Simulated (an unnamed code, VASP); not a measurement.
# One calculation of CdTe3, two programs

```
Cd Te
1.0
     6.19370   -0.04296   -0.01233
    -0.04296    6.08737   -0.07812
    -0.01233   -0.07812    6.12953
Cd Te
1 3
Direct
  0.94030 0.00574 0.96830
  0.46353 0.99069 0.51479
  0.00703 0.52782 0.53351
  0.52163 0.50914 0.96941
```

The cell was built by a generator and needn't be a form met in nature.

Alike in both runs: task single point; functional revPBE; k mesh 3 × 3 × 3; no spin polarisation.

```csv
,VASP,unnamed code
version,VASP 6.6.1,unnamed code
potentials or method,"VASP PAW PBE potentials, release 64 (Cd, Te)",PAW plane waves
plane-wave cutoff (eV),520,420
occupations,"methfessel-paxton of order 1, width 0.001 eV","cold, width 0.001 eV"
valence electrons in the cell,30,68
```

|  | VASP | unnamed code | unnamed code less VASP |
| --- | --- | --- | --- |
| gap on the k mesh at the Fermi level (eV) | none | none | - |
| pressure (GPa) | -4.5 | -4.5 | 0.00 |
| largest component of the traceless stress (GPa) | 0.38 | 0.38 | +0.003 |
| rms of the force components (eV/Å) | 0.292 | 0.291 | -0.0010 |

Atom by atom the forces differ by 0.003 eV/Å (rms over components). A gap of «none» marks a metal or a gap that the smearing closes. The two sets of potentials don't hold the same shells in valence.

Caveats: the PAW data sets were made with another functional, which shifts forces and pressure a little (VASP). Spin-orbit coupling is left out, which matters for the levels of Te.
